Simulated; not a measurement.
Bi started on an O site in α-quartz SiO2, 72 atoms, charge −1

Method: DFT, PBEsol, PAW, plane waves.

Command (of this form; memory limits and the device number are left out):

```sh
dft run in.yaml --threads 7 --pin off --runs-dir r --events-out ev --progress --plain
```

The input less its lattice and atoms:

```yaml
crystal:
  symmetry: { detect: false }
kpoints:
  mp_grid: { grid: [1, 1, 1], shift: [0.25, 0.25, 0.25] }
hamiltonian:
  xc: pbesol
total_charge: -1
scf:
  occupations: { method: fermi_dirac, width: 0.01 }
relax:
  f_tol: 0.03
  max_steps: 80
  escape_saddle: false
  adjacent_minimum: "off"
output:
  forces: true
  eigenvalues: true
  populations: true
  charged_corrections: { epsilon: 4.5 }
```

Start:

```
Si O Bi
1.0
     9.90164    0.00000    0.00000
    -4.95082    8.57507    0.00000
     0.00000    0.00000   10.88588
Si O Bi
24 47 1
Direct
  0.23683 0.99776 0.17006
  0.23417 0.00297 0.66862
  0.23412 0.49981 0.16800
  0.23353 0.49735 0.66206
  0.73266 0.99628 0.16629
  0.73297 0.99974 0.66582
  0.73440 0.50042 0.16649
  0.73740 0.50113 0.66873
  0.00114 0.23213 0.33379
  0.99943 0.23611 0.83185
  0.00437 0.73698 0.33421
  0.99636 0.73092 0.82920
  0.50194 0.23505 0.33307
  0.49979 0.23608 0.83522
  0.50140 0.73344 0.33683
  0.50016 0.73691 0.83515
  0.26287 0.26441 0.00181
  0.26538 0.26761 0.49883
  0.26655 0.76831 0.99838
  0.26421 0.76632 0.49784
  0.76224 0.26339 0.00194
  0.76410 0.26386 0.49950
  0.76543 0.76681 0.00012
  0.76715 0.76503 0.50112
  0.20343 0.13202 0.11015
  0.20815 0.13525 0.60916
  0.20461 0.63307 0.10824
  0.20819 0.63506 0.60865
  0.71256 0.13598 0.10723
  0.70647 0.13328 0.60731
  0.70627 0.63421 0.11020
  0.70981 0.63579 0.60943
  0.36507 0.07243 0.27461
  0.36704 0.07377 0.77307
  0.36511 0.57279 0.27393
  0.36525 0.57287 0.77515
  0.86661 0.07262 0.27654
  0.86635 0.07425 0.76927
  0.86761 0.56830 0.27083
  0.86542 0.56927 0.77376
  0.42649 0.29093 0.94097
  0.42855 0.79434 0.43889
  0.42732 0.79455 0.94119
  0.93065 0.29579 0.44251
  0.92903 0.29313 0.94170
  0.92856 0.79551 0.44196
  0.92619 0.79303 0.93853
  0.12969 0.20561 0.39515
  0.13244 0.20473 0.89155
  0.13230 0.70678 0.39351
  0.13149 0.70717 0.89518
  0.63455 0.20799 0.39435
  0.63220 0.20957 0.89413
  0.63181 0.70491 0.39659
  0.63369 0.70524 0.89384
  0.07390 0.36870 0.22670
  0.07529 0.36781 0.72861
  0.07568 0.87067 0.22489
  0.07185 0.86669 0.72528
  0.56854 0.36419 0.22355
  0.57343 0.36461 0.72692
  0.57283 0.86374 0.22395
  0.57151 0.86804 0.72876
  0.29241 0.42795 0.06036
  0.29275 0.42682 0.55997
  0.29054 0.92404 0.05965
  0.29322 0.92836 0.56231
  0.79764 0.42837 0.05933
  0.79337 0.42738 0.56069
  0.79709 0.93112 0.05922
  0.79246 0.92521 0.56122
  0.42734 0.29416 0.44187
```

Steps:

```tsv
step	energy less the first (eV)	largest force component (eV/Å)
start	0.000	48.559
1	-17.033	13.877
2	-22.438	7.437
3	-25.163	4.035
4	-26.982	1.567
5	-28.265	1.296
6	-28.807	0.390
7	-29.139	0.295
8	-29.238	0.408
9	-29.279	0.322
10	-29.295	0.214
11	-29.301	0.257
12	-29.307	0.201
13	-29.311	0.052
14	-29.312	0.021
15	-29.314	0.025
16	-29.315	0.059
17	-29.316	0.034
18	-29.317	0.045
19	-29.320	0.167
20	-29.324	0.134
21	-29.353	0.329
22	-29.368	0.267
23	-29.399	0.656
24	-29.449	0.161
25	-29.463	0.070
26	-29.468	0.141
27	-29.475	0.173
28	-29.483	0.117
29	-29.486	0.039
30	-29.488	0.021
```

End:

```
Si O Bi
1.0
     9.90164    0.00000    0.00000
    -4.95082    8.57507    0.00000
     0.00000    0.00000   10.88588
Si O Bi
24 47 1
Direct
  0.24562 0.99674 0.16529
  0.25757 0.99172 0.67205
  0.26590 0.49555 0.16505
  0.18911 0.47096 0.67999
  0.71344 0.00182 0.16488
  0.74327 0.01757 0.66523
  0.73560 0.49974 0.15704
  0.76846 0.53083 0.66063
  0.99839 0.22982 0.33072
  0.99769 0.24319 0.85482
  0.00280 0.73657 0.32534
  0.00816 0.75125 0.84895
  0.50204 0.24866 0.32906
  0.53093 0.25726 0.82069
  0.51149 0.73620 0.33653
  0.47939 0.72782 0.81177
  0.26986 0.25279 0.99017
  0.19733 0.21132 0.52724
  0.25121 0.75143 0.00648
  0.24828 0.73101 0.49808
  0.75800 0.25754 0.00654
  0.76649 0.27432 0.49036
  0.73720 0.76004 0.98963
  0.79675 0.79875 0.49918
  0.20954 0.11868 0.09390
  0.15330 0.04992 0.60123
  0.23068 0.62585 0.10954
  0.16109 0.57914 0.58518
  0.66621 0.12435 0.10911
  0.70845 0.14286 0.59841
  0.70879 0.63213 0.09358
  0.74645 0.67418 0.61055
  0.36255 0.07754 0.27943
  0.42569 0.12562 0.72185
  0.41773 0.58338 0.25147
  0.36743 0.57177 0.73227
  0.86696 0.08972 0.24912
  0.86684 0.09923 0.77565
  0.85803 0.57662 0.27093
  0.92645 0.62056 0.74416
  0.42603 0.27431 0.92640
  0.41096 0.75261 0.44652
  0.37305 0.77111 0.89866
  0.92600 0.30269 0.42574
  0.91833 0.25573 0.98129
  0.94891 0.81056 0.43423
  0.89278 0.80470 0.91064
  0.08168 0.15188 0.40667
  0.13508 0.20506 0.88714
  0.13472 0.70377 0.38230
  0.07642 0.68708 0.95466
  0.63891 0.21347 0.38105
  0.65088 0.21015 0.88369
  0.67081 0.74995 0.38912
  0.59023 0.68933 0.89610
  0.11617 0.36920 0.24059
  0.06750 0.41694 0.79509
  0.07704 0.85922 0.21318
  0.15944 0.90199 0.79322
  0.57273 0.35474 0.20230
  0.63380 0.42663 0.75923
  0.56368 0.88307 0.24449
  0.58313 0.87394 0.72079
  0.30729 0.41601 0.05238
  0.13842 0.30253 0.62184
  0.31614 0.92185 0.06903
  0.28886 0.88220 0.57988
  0.80316 0.42969 0.05427
  0.80874 0.43889 0.55597
  0.75108 0.91303 0.05554
  0.81908 0.95638 0.56229
  0.46915 0.41371 0.48933
```

The calculation finished and met its thresholds.

Time: 4.6 min of wall time on 7 threads of a Neoverse-V2 processor, on a host shared with other runs; peak host memory 1.9 GiB.

**Question.** How much energy did the relaxation gain, and which atom moved most?

**Answer.** 29.49 eV in 30 steps, from a start with small random displacements; atom 65 (O) moved 1.56 Å, the median atom 0.29 Å (drift of the whole cell removed).

The one k point has no symmetry partners, which can distort the end along one axis.
